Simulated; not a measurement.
# The perfect armchair MoS2 nanoribbon (N = 9, bare edges), part 2 of 4

Wanted: the relaxed geometry and the bands of the armchair MoS2 nanoribbon (N = 9, bare edges).

DFT PBE, plane waves, PAW; relaxation of a wire's period (the session's first sound run).

So far. Step 2 (The relaxed wire): The cell's length comes to 5.477 Å with no moment.

## 3. Bands of the perfect wire

This step: DFT PBE, plane waves, PAW; bands of a perfect wire.

At the relaxed period the bands are computed along the axis; those that cross an energy going forward count the channels that a perfect wire would open there.

Input file input.yaml:

```yaml
crystal:
  lattice:
    - [19.72, 0.0, 0.0]
    - [0.0, 10.12, 0.0]
    - [0.0, 0.0, 5.4774680913]
  atoms:
    - { symbol: Mo, position: [0.186113612, 0.5, 0.02191082] }
    - { symbol: Mo, position: [0.338211396, 0.5, 0.994238052] }
    - { symbol: Mo, position: [0.5, 0.5, 0.001082978] }
    - { symbol: Mo, position: [0.661788604, 0.5, 0.994238052] }
    - { symbol: Mo, position: [0.813886388, 0.5, 0.02191082] }
    - { symbol: S, position: [0.172854729, 0.653692703, 0.32441609] }
    - { symbol: S, position: [0.172854729, 0.346307297, 0.32441609] }
    - { symbol: S, position: [0.336591652, 0.651529281, 0.334331022] }
    - { symbol: S, position: [0.336591652, 0.348470719, 0.334331022] }
    - { symbol: S, position: [0.5, 0.655267642, 0.333949046] }
    - { symbol: S, position: [0.5, 0.344732358, 0.333949046] }
    - { symbol: S, position: [0.663408348, 0.651529281, 0.334331022] }
    - { symbol: S, position: [0.663408348, 0.348470719, 0.334331022] }
    - { symbol: S, position: [0.827145271, 0.653692703, 0.32441609] }
    - { symbol: S, position: [0.827145271, 0.346307297, 0.32441609] }
    - { symbol: Mo, position: [0.253430809, 0.5, 0.508526083] }
    - { symbol: Mo, position: [0.41938831, 0.5, 0.499549702] }
    - { symbol: Mo, position: [0.58061169, 0.5, 0.499549702] }
    - { symbol: Mo, position: [0.746569191, 0.5, 0.508526083] }
    - { symbol: S, position: [0.258372805, 0.65797553, 0.828579015] }
    - { symbol: S, position: [0.258372805, 0.34202447, 0.828579015] }
    - { symbol: S, position: [0.419459796, 0.654654871, 0.833316275] }
    - { symbol: S, position: [0.419459796, 0.345345129, 0.833316275] }
    - { symbol: S, position: [0.580540204, 0.654654871, 0.833316275] }
    - { symbol: S, position: [0.580540204, 0.345345129, 0.833316275] }
    - { symbol: S, position: [0.741627195, 0.65797553, 0.828579015] }
    - { symbol: S, position: [0.741627195, 0.34202447, 0.828579015] }
kpoints:
  mp_grid: { grid: [1, 1, 15] }
  band_path: { path: ["Γ", Z], npoints: 50 }
scf:
  occupations: { method: fermi_dirac, width: 0.05 }
hamiltonian:
  xc: pbe
output:
  dos: { e_range: [-5, 4] }
  write_potential: true
  write_density: true
  volumetric_format: npy
  elf: true
```

On the command line:

```bash
> dft run input.yaml --threads 8 --pin off --max-ram 16384MiB --backend cpu --events-out ev --progress --plain --runs-dir out
```

Numbers of over 12 decimals in the logs are rounded to 6 here.

The program printed:

```text
[...]
Crystal: 27 atoms, lattice volume = 1093.119 Å³
Basis set: ecut = 420 eV, 21267 PW (Γ)
Bands: 144, of which v1, the nominal top of the filled ones, is band 117 counted from 1 (116 counted from 0)
Symmetry: 4 space group operations
[...]
k-points: 8 of 15 (time reversal used)
[...]
SCF iter   1: F=—  HF=-60857.538738 eV  |F-HF|=—  |Δ(HF+E_count)|=         —  Δρ=8.33e-3  dr2=9.49e-1  ethr=1.77e-3  ⟨swp⟩=8.2  Hψ=5076  notcnv=0  defer=33
[...]
SCF iter  13: F=-60857.462392 eV  HF=-60857.462392 eV  |F-HF|=7.54e-8  |Δ(HF+E_count)|=   3.97e-8  Δρ=1.33e-6  dr2=8.73e-8  ethr=4.27e-11  ⟨swp⟩=9.0  Hψ=4191  notcnv=0
SCF 1 converged in 13 iterations: F = -60857.462392 eV  dr2 = 8.73e-8
[...]
NSCF: frozen V_eff on 51 k-points
WARN: The output density's exchange-correlation potential varies sharply where the density is thin. Do not read a vacuum level from v_tot or v_xc, or from such a field of the output density. On a cell that repeats whose density bears no net charge and no dipole along the vacuum's axis use v_es (v_loc + v_h of the components); under efield.dipole_correction with no amplitude use v_es + v_field, which holds any externa [...]
SCF converged after 13 iterations
Free energy (F): -60857.462392 eV
[...]
Internal energy: -60857.457456 eV  (E = F + TS)
E sigma→0 (E₀):  -60857.459924 eV
Entropy (-TS):   -0.004936 eV (-0.183 meV/atom)
Fermi energy:    1.829911 eV
[...]
--- Band table (eV; the first three rows and the last of 8) ---
  k-point 0: bands = [... 113 lower, 1.2582, 1.2639, 1.5040, 1.6096, 2.1005, 2.1536, 2.1604, 2.1608, ... 23 higher]
  k-point 1: bands = [... 113 lower, 1.2578, 1.2706, 1.4955, 1.5951, 2.1196, 2.1581, 2.1609, 2.1716, ... 23 higher]
  k-point 2: bands = [... 113 lower, 1.2616, 1.2880, 1.4718, 1.5541, 2.1524, 2.1619, 2.1781, 2.2263, ... 23 higher]
  k-point 7: bands = [... 113 lower, 1.3104, 1.3327, 1.4136, 1.4185, 2.1781, 2.2033, 2.6114, 2.6456, ... 23 higher]
```

Wall time 2.1 min (8 threads of Intel Xeon at 2.70GHz, shared host); peak memory 9.1 GiB; 15 min of CPU time.

Numbers from this step:

```yaml
energy_at_zero_smearing: -60857.4599 eV
band_gap: 0.4909 eV
```

The electronic bands at the labelled points (eV, zero at the Fermi level; v1 is the highest filled band, c1 the lowest empty one):

| point | v4 | v3 | v2 | v1 | c1 | c2 | c3 | c4 |
| --- | --- | --- | --- | --- | --- | --- | --- | --- |
| Γ | -0.57 | -0.57 | -0.33 | -0.22 | 0.27 | 0.32 | 0.33 | 0.33 |
| halfway | -0.54 | -0.51 | -0.41 | -0.37 | 0.33 | 0.34 | 0.52 | 0.56 |
| Z | -0.52 | -0.50 | -0.42 | -0.41 | 0.35 | 0.37 | 0.79 | 0.83 |

Electrostatic potential energy in the cb plane at fractional x = 0.253, with atoms of Mo and S within 0.2 Å of it. With pseudopotentials it is smooth inside the atoms' cores, unlike the true potential.

Ten even steps from '_' (-40 eV) to '@' (7 eV), each cell a mean:
```
@@@@@@@@@@@@@@@@@@@@@@@@@@@@@@
@@@@@@@@@@@@@@@@@@@@@@@@@@@@@@
@@@@@@@@@@@@@@@@@@@@@@@@@@@@@@
@@@@@@@@@@@@@@@@@@@@@@@@@@@@@@
@@@@@@@@@@@@@@@@@@@@@@@@@@@@@@
@@@@@@@@@@@@@@@@@@@@@@%%%%%%@@
%%@@@@@@@@@@@@@@@@@@##==::--**
%%@@@@@@@@@@@@@@@@%%++..::..::
%%@@@@@@@@@@%%%%%%%%++......--
%%@@@@@@@@%%**++++**##==::--**
%%%%@@@@%%++..____::**######%%
%%%%@@@@##--________==%%%%%%%%
%%%%@@@@%%==________++%%%%%%%%
%%@@@@@@%%##--....==##**++**##
%%@@@@@@@@%%%%######**::....==
##@@@@@@@@@@@@@@@@%%==..::..::
%%@@@@@@@@@@@@@@@@@@**......==
@@@@@@@@@@@@@@@@@@@@%%##++**%%
@@@@@@@@@@@@@@@@@@@@@@@@@@@@@@
@@@@@@@@@@@@@@@@@@@@@@@@@@@@@@
@@@@@@@@@@@@@@@@@@@@@@@@@@@@@@
@@@@@@@@@@@@@@@@@@@@@@@@@@@@@@
@@@@@@@@@@@@@@@@@@@@@@@@@@@@@@
@@@@@@@@@@@@@@@@@@@@@@@@@@@@@@
```
Columns run along c (5.5 Å; values clipped at the 3rd and 97th percentile), rows up along b (10.1 Å). Atoms in or near the plane, at fractional coordinates: Mo at (0.51, 0.50), S at (0.83, 0.66), S at (0.83, 0.34).

ELF in the cb plane at fractional x = 0.253, with atoms of Mo and S within 0.2 Å of it. It is the smooth field of the valence electrons, not physical close to the nuclei.

Ten even steps from '_' (0.00) to '@' (0.93), each cell a mean:
```
______________________________
______________________________
______________________..::::__
____________________::==++++--
::________________..++##%%%%**
++________________--##@@@@@@%%
**..____________..==%%@@@@@@@@
##::____........::**%%**::==%%
##::____........::**%%**..--%%
++::........::----==##%%####%%
==--::::..::**####++--++**++++
--======::==##++++##::..::::::
--------::--##**##**::--------
==::::::....==****==++######**
**::..........::::++%%##==**%%
##::____........::**%%++__::##
**..______....__..++%%%%**##%%
**..______________==%%@@@@@@@@
--________________::**%%@@@@%%
..__________________--**####++
____________________..--==--::
________________________....__
______________________________
______________________________
```
Columns run along c (5.5 Å), rows up along b (10.1 Å). Atoms in or near the plane, at fractional coordinates: Mo at (0.51, 0.50), S at (0.83, 0.66), S at (0.83, 0.34).

Valence density in the cb plane at fractional x = 0.253, with atoms of Mo and S within 0.2 Å of it. It is the smooth field of the valence electrons, not physical close to the nuclei.

Values in e/Å³, 24 rows by 15 columns, each cell a mean:
```
0.0 0.0 0.0 0.0 0.0 0.0 0.0 0.0 0.0 0.0 0.0 0.0 0.0 0.0 0.0
0.0 0.0 0.0 0.0 0.0 0.0 0.0 0.0 0.0 0.0 0.0 0.0 0.0 0.0 0.0
0.0 0.0 0.0 0.0 0.0 0.0 0.0 0.0 0.0 0.0 0.0 0.0 0.0 0.0 0.0
0.0 0.0 0.0 0.0 0.0 0.0 0.0 0.0 0.0 0.0 0.0 0.0 0.0 0.0 0.0
0.0 0.0 0.0 0.0 0.0 0.0 0.0 0.0 0.0 0.0 0.0 0.1 0.1 0.1 0.1
0.1 0.0 0.0 0.0 0.0 0.0 0.0 0.0 0.0 0.1 0.2 0.3 0.4 0.4 0.2
0.2 0.1 0.0 0.0 0.1 0.1 0.1 0.0 0.1 0.2 0.4 0.8 1.1 1.0 0.6
0.4 0.1 0.1 0.1 0.1 0.1 0.1 0.1 0.1 0.3 0.8 1.0 0.6 0.9 0.9
0.4 0.2 0.1 0.1 0.1 0.2 0.2 0.2 0.3 0.4 0.9 1.1 0.6 0.9 1.0
0.4 0.2 0.1 0.1 0.2 0.3 0.5 0.9 0.9 0.7 0.7 1.0 1.0 1.0 0.7
0.3 0.2 0.2 0.2 0.2 0.6 2.2 4.3 4.0 1.9 0.7 0.5 0.5 0.5 0.4
0.3 0.3 0.2 0.2 0.3 1.2 4.4 6.4 6.3 3.6 0.9 0.3 0.3 0.3 0.3
0.3 0.3 0.2 0.2 0.3 1.0 3.6 5.9 5.6 2.9 0.8 0.4 0.3 0.3 0.3
0.3 0.2 0.1 0.1 0.2 0.4 1.2 2.4 2.2 1.1 0.7 0.7 0.8 0.7 0.6
0.4 0.2 0.1 0.1 0.1 0.2 0.3 0.4 0.4 0.5 0.8 1.1 1.0 1.0 0.9
0.4 0.2 0.1 0.1 0.1 0.1 0.2 0.1 0.2 0.4 0.9 1.0 0.4 0.7 1.0
0.3 0.1 0.1 0.1 0.1 0.1 0.1 0.1 0.1 0.2 0.6 1.0 1.0 1.1 0.8
0.1 0.1 0.0 0.0 0.0 0.0 0.0 0.0 0.0 0.1 0.3 0.6 0.8 0.7 0.4
0.1 0.0 0.0 0.0 0.0 0.0 0.0 0.0 0.0 0.0 0.1 0.2 0.2 0.2 0.1
0.0 0.0 0.0 0.0 0.0 0.0 0.0 0.0 0.0 0.0 0.0 0.0 0.0 0.0 0.0
0.0 0.0 0.0 0.0 0.0 0.0 0.0 0.0 0.0 0.0 0.0 0.0 0.0 0.0 0.0
0.0 0.0 0.0 0.0 0.0 0.0 0.0 0.0 0.0 0.0 0.0 0.0 0.0 0.0 0.0
0.0 0.0 0.0 0.0 0.0 0.0 0.0 0.0 0.0 0.0 0.0 0.0 0.0 0.0 0.0
0.0 0.0 0.0 0.0 0.0 0.0 0.0 0.0 0.0 0.0 0.0 0.0 0.0 0.0 0.0
```
Columns run along c (5.5 Å), rows up along b (10.1 Å). Atoms in or near the plane, at fractional coordinates: Mo at (0.51, 0.50), S at (0.83, 0.66), S at (0.83, 0.34).

The gap is 0.491 eV, with spin left out.

## 4. Another level of theory, k-mesh 1×1×11

This step: DFT LDA, plane waves, PAW; bands of a perfect wire at the PBE geometry.

The atoms stay at the PBE geometry and the functional changes. At fixed atoms LDA and the gradient-corrected functionals usually give like bands; this run checks that. Against the first PBE run of this kind, the mesh along the wire has 11 points against 15.

Edit input.yaml of step 3 so:

```diff
@@ -34,3 +34,3 @@
 kpoints:
-  mp_grid: { grid: [1, 1, 15] }
+  mp_grid: { grid: [1, 1, 11] }
   band_path: { path: ["Γ", Z], npoints: 50 }
@@ -39,8 +39,2 @@
 hamiltonian:
-  xc: pbe
-output:
-  dos: { e_range: [-5, 4] }
-  write_potential: true
-  write_density: true
-  volumetric_format: npy
-  elf: true
+  xc: lda
```

The program printed:

```text
[...]
Crystal: 27 atoms, lattice volume = 1093.119 Å³
Basis set: ecut = 420 eV, 21267 PW (Γ)
Bands: 144, of which v1, the nominal top of the filled ones, is band 117 counted from 1 (116 counted from 0)
Symmetry: 4 space group operations
[...]
k-points: 6 of 11 (time reversal used)
[...]
SCF iter   1: F=—  HF=-59253.197646 eV  |F-HF|=—  |Δ(HF+E_count)|=         —  Δρ=8.63e-3  dr2=8.94e-1  ethr=1.77e-3  ⟨swp⟩=8.0  Hψ=3715  notcnv=0  defer=33
[...]
SCF iter  13: F=-59253.064531 eV  HF=-59253.064531 eV  |F-HF|=6.79e-8  |Δ(HF+E_count)|=   3.20e-8  Δρ=1.69e-6  dr2=8.28e-8  ethr=4.27e-11  ⟨swp⟩=9.7  Hψ=2606  notcnv=0
SCF 1 converged in 13 iterations: F = -59253.064531 eV  dr2 = 8.28e-8
[...]
SCF converged after 13 iterations
Free energy (F): -59253.064531 eV
[...]
Internal energy: -59253.056492 eV  (E = F + TS)
E sigma→0 (E₀):  -59253.060511 eV
Entropy (-TS):   -0.008040 eV (-0.298 meV/atom)
Fermi energy:    1.584027 eV
[...]
--- Band table (eV; the first three rows and the last of 6) ---
  k-point 0: bands = [... 113 lower, 1.0513, 1.0553, 1.2851, 1.3917, 1.8284, 1.8809, 1.8924, 1.8931, ... 23 higher]
  k-point 1: bands = [... 113 lower, 1.0517, 1.0685, 1.2705, 1.3658, 1.8653, 1.8859, 1.8912, 1.9154, ... 23 higher]
  k-point 2: bands = [... 113 lower, 1.0648, 1.0986, 1.2328, 1.2979, 1.8741, 1.8883, 1.9756, 2.0183, ... 23 higher]
  k-point 5: bands = [... 113 lower, 1.1051, 1.1309, 1.1973, 1.2020, 1.8969, 1.9235, 2.3479, 2.3825, ... 23 higher]
```

Wall time 1.7 min (8 threads); peak memory 8.7 GiB.

This step gave:

```
energy at zero smearing : -59253.0605 eV
band gap                : 0.4367 eV
```

The electronic bands at the labelled points (eV, zero at the Fermi level; v1 is the highest filled band, c1 the lowest empty one):

| point | v4 | v3 | v2 | v1 | c1 | c2 | c3 | c4 |
| --- | --- | --- | --- | --- | --- | --- | --- | --- |
| Γ | -0.53 | -0.53 | -0.30 | -0.19 | 0.24 | 0.30 | 0.31 | 0.31 |
| halfway | -0.50 | -0.47 | -0.38 | -0.34 | 0.29 | 0.30 | 0.50 | 0.54 |
| Z | -0.48 | -0.45 | -0.39 | -0.38 | 0.31 | 0.34 | 0.78 | 0.82 |

The gap is 0.437 eV, against 0.491 eV under PBE at the relaxed period.

## 5. Another level of theory, k-mesh 1×1×11 (run 2)

This step: DFT PBEsol, plane waves, PAW; bands of a perfect wire at the PBE geometry.

The atoms stay at the PBE geometry and the functional changes. At fixed atoms LDA and the gradient-corrected functionals usually give like bands; this run checks that. Against the first PBE run of this kind, the mesh along the wire has 11 points against 15.

Edit input.yaml of step 4 so:

```diff
@@ -39,2 +39,2 @@
 hamiltonian:
-  xc: lda
+  xc: pbesol
```

The program printed:

```text
[...]
Crystal: 27 atoms, lattice volume = 1093.119 Å³
Basis set: ecut = 420 eV, 21267 PW (Γ)
Bands: 144, of which v1, the nominal top of the filled ones, is band 117 counted from 1 (116 counted from 0)
Symmetry: 4 space group operations
[...]
k-points: 6 of 11 (time reversal used)
[...]
--- Band table (eV; the first three rows and the last of 6) ---
  k-point 0: bands = [... 113 lower, 1.2177, 1.2228, 1.4573, 1.5652, 2.0405, 2.0911, 2.0914, 2.0927, ... 23 higher]
  k-point 1: bands = [... 113 lower, 1.2175, 1.2353, 1.4410, 1.5376, 2.0782, 2.0861, 2.0915, 2.1279, ... 23 higher]
  k-point 2: bands = [... 113 lower, 1.2288, 1.2633, 1.4011, 1.4670, 2.0783, 2.0925, 2.1885, 2.2307, ... 23 higher]
  k-point 5: bands = [... 113 lower, 1.2694, 1.2926, 1.3613, 1.3664, 2.1055, 2.1308, 2.5584, 2.5878, ... 23 higher]
[key lines of the parts left out:]
SCF converged after 14 iterations
Free energy (F): -60022.230596 eV
Fermi energy:    1.773190 eV
```

The job ended after 1.7 min (8 threads; peak memory 8.7 GiB).

The gap is 0.475 eV, against 0.491 eV under PBE at the relaxed period.

## 6. Levels at the same atoms, cutoff 500 eV, k-mesh 1×1×11

This step: DFT r2SCAN, plane waves, PAW; bands of a perfect wire at the PBE geometry.

The atoms stay at the PBE geometry and the functional changes. r2SCAN also reads the kinetic-energy density; it often gives larger moments and wider gaps than PBE, at a higher cost. Against the first PBE run of this kind, the cutoff is 500 eV against 420 and the mesh along the wire has 11 points against 15.

Edit input.yaml of step 5 so:

```diff
@@ -39,2 +39,2 @@
 hamiltonian:
-  xc: pbesol
+  xc: r2scan
```

The program printed:

```text
[...]
Crystal: 27 atoms, lattice volume = 1093.119 Å³
Basis set: ecut = 500 eV, 27689 PW (Γ), exchange–correlation on 576×300×160 points (64 copies of the dense FFT grid, shifted against one another)
Bands: 144, of which v1, the nominal top of the filled ones, is band 117 counted from 1 (116 counted from 0)
Symmetry: 4 space group operations
[...]
k-points: 6 of 11 (time reversal used)
[...]
--- Band table (eV; the first three rows and the last of 6) ---
  k-point 0: bands = [... 113 lower, 1.0697, 1.0752, 1.3272, 1.4300, 2.0922, 2.1395, 2.1734, 2.1736, ... 23 higher]
  k-point 1: bands = [... 113 lower, 1.0702, 1.0863, 1.3097, 1.4023, 2.1274, 2.1718, 2.1722, 2.1765, ... 23 higher]
  k-point 2: bands = [... 113 lower, 1.0806, 1.1111, 1.2709, 1.3342, 2.1721, 2.1841, 2.2299, 2.2678, ... 23 higher]
  k-point 5: bands = [... 113 lower, 1.1243, 1.1418, 1.2399, 1.2443, 2.2094, 2.2306, 2.5817, 2.5965, ... 23 higher]
[key lines of the parts left out:]
SCF converged after 14 iterations
Free energy (F): -61030.694296 eV
Fermi energy:    1.744658 eV
```

Elapsed: 2.9 min, on 8 threads; peak memory 12 GiB; 22 min of CPU time.

The electronic bands at the labelled points (eV, zero at the Fermi level; v1 is the highest filled band, c1 the lowest empty one):

| point | v4 | v3 | v2 | v1 | c1 | c2 | c3 | c4 |
| --- | --- | --- | --- | --- | --- | --- | --- | --- |
| Γ | -0.68 | -0.67 | -0.42 | -0.31 | 0.35 | 0.39 | 0.43 | 0.43 |
| halfway | -0.65 | -0.62 | -0.50 | -0.46 | 0.44 | 0.45 | 0.59 | 0.62 |
| Z | -0.62 | -0.60 | -0.50 | -0.50 | 0.47 | 0.49 | 0.86 | 0.88 |

The gap is 0.662 eV, against 0.491 eV under PBE at the relaxed period.

## 7. The series together

Times are for 8 threads of Intel Xeon at 2.70GHz, shared host. The runs compared:

| no. | level | band gap (eV) | time | memory (GiB) |
| --- | --- | --- | --- | --- |
| 1 | LDA | 0.4367 | 1.7 min | 8.7 |
| 2 | PBEsol | 0.4753 | 1.7 min | 8.7 |
| 3 | r2SCAN | 0.6622 | 2.9 min | 12 |

## 8. Two-component spinors, k-mesh 1×1×10

This step: DFT PBE, plane waves, fully relativistic PAW; bands of a perfect wire with spin-orbit coupling.

Spin-orbit coupling mixes the spins and splits bands that cross or touch without it, so it can open or close channels. Fully relativistic datasets take the place of the scalar ones. Against the first PBE run of this kind, the mesh along the wire has 10 points against 15.

Edit input.yaml of step 6 so:

```diff
@@ -34,3 +34,3 @@
 kpoints:
-  mp_grid: { grid: [1, 1, 11] }
+  mp_grid: { grid: [1, 1, 10] }
   band_path: { path: ["Γ", Z], npoints: 50 }
@@ -39,2 +39,6 @@
 hamiltonian:
-  xc: r2scan
+  xc: pbe
+  pseudopotentials: { kind: paw_fr }
+magnetization:
+  noncollinear: true
+  spin_orbit: true
```

The program printed:

```text
[...]
non-collinear run that drives no moment, with spin-orbit: no starting moment large enough to seed its density (crystal.atoms[].spin), no starting occupations that ask for one, no magnetisation constraint and no magnetic field, so the semilocal B_xc is pinned to zero
Crystal: 27 atoms, lattice volume = 1093.119 Å³
Basis set: ecut = 420 eV, 21267 PW (Γ)
[...]
k-point 0: bands = [... 230 lower, 1.5061, 1.5061, 1.6140, 1.6140, 2.1024, 2.1024, 2.1495, 2.1495, ... 50 higher]
  k-point 1: bands = [... 230 lower, 1.4869, 1.4869, 1.5809, 1.5809, 2.1333, 2.1333, 2.1575, 2.1575, ... 50 higher]
  k-point 2: bands = [... 230 lower, 1.4438, 1.4438, 1.5016, 1.5016, 2.1498, 2.1498, 2.1628, 2.1628, ... 50 higher]
  k-point 5: bands = [... 230 lower, 1.4160, 1.4160, 1.4217, 1.4217, 2.1775, 2.1775, 2.2030, 2.2030, ... 50 higher]
[key lines of the parts left out:]
SCF converged after 17 iterations
Magnetization: |M| = 0.0000 μB,  M = (+0.0000, +0.0000, +0.0000) μB
Free energy (F): -60868.080217 eV
Fermi energy:    1.831641 eV
```

Wall time 20 min (8 threads); peak memory 14 GiB.

This step gave:

* energy at zero smearing: -60868.0777 eV
* band gap: 0.4884 eV

The electronic bands at the labelled points (eV, zero at the Fermi level; v1 is the highest filled band, c1 the lowest empty one):

| point | v4 | v3 | v2 | v1 | c1 | c2 | c3 | c4 |
| --- | --- | --- | --- | --- | --- | --- | --- | --- |
| Γ | -0.33 | -0.33 | -0.22 | -0.22 | 0.27 | 0.27 | 0.32 | 0.32 |
| halfway | -0.41 | -0.41 | -0.37 | -0.37 | 0.32 | 0.32 | 0.34 | 0.34 |
| Z | -0.42 | -0.42 | -0.41 | -0.41 | 0.35 | 0.35 | 0.37 | 0.37 |

The gap is 0.488 eV, against 0.491 eV under PBE at the relaxed period, with no moment.

[end of part 2 of 4]

[Logs are printed without paths, hosts, clocks, repeated set-up lines and the standing remarks that a program may print on its own settings, such as how far it seeks lower states.]

[Hosts, paths, dates, database ids (printed as entryN), source tags and the programs' standing remarks are cut or masked in the printed files.]
